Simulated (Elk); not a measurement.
# A metal with nuclear charge 45.97 (Rh–Pd)

Fractional nuclear charges stand for the mean of neighbouring elements (the virtual-crystal approximation); no such atom exists.

Elk 11.2.3 (with local patches), all-electron APW+lo, PBEsol, scalar-relativistic bands, R·Kmax = 7.5, lmax = 8, energies extrapolated to zero smearing, Fermi–Dirac smearing of 0.054 eV, spheres of 2.33 bohr, meshes bcc 18×18×18, fcc 17×17×17, hcp 16×16×9; all structures at 13.49 Å³/atom, hcp at c/a = 1.62. For eight real non-magnetic metals such differences agreed with a second LAPW code within 2 meV/atom on the same meshes, but the meshes themselves leave up to 10 meV/atom. N(EF) comes from the interpolated density of states. The volume was set, not relaxed.

Question: Which structure is lowest at this volume?

Answer: fcc, 50 meV/atom below hcp:

```csv
structure,"E − E(bcc, no spin) (meV/atom)","N(EF), interpolated DOS (states/eV/atom)"
bcc,0.0,1.12
fcc,-61.7,1.84
hcp,-12.1,1.99
```

Time and hardware: 3 timed runs behind this took 22 to 58 s of wall time each, on one thread of Arm Neoverse N1. Launch command: `OMP_NUM_THREADS=1 elk`. The hosts were shared with other jobs, which can slow a run.
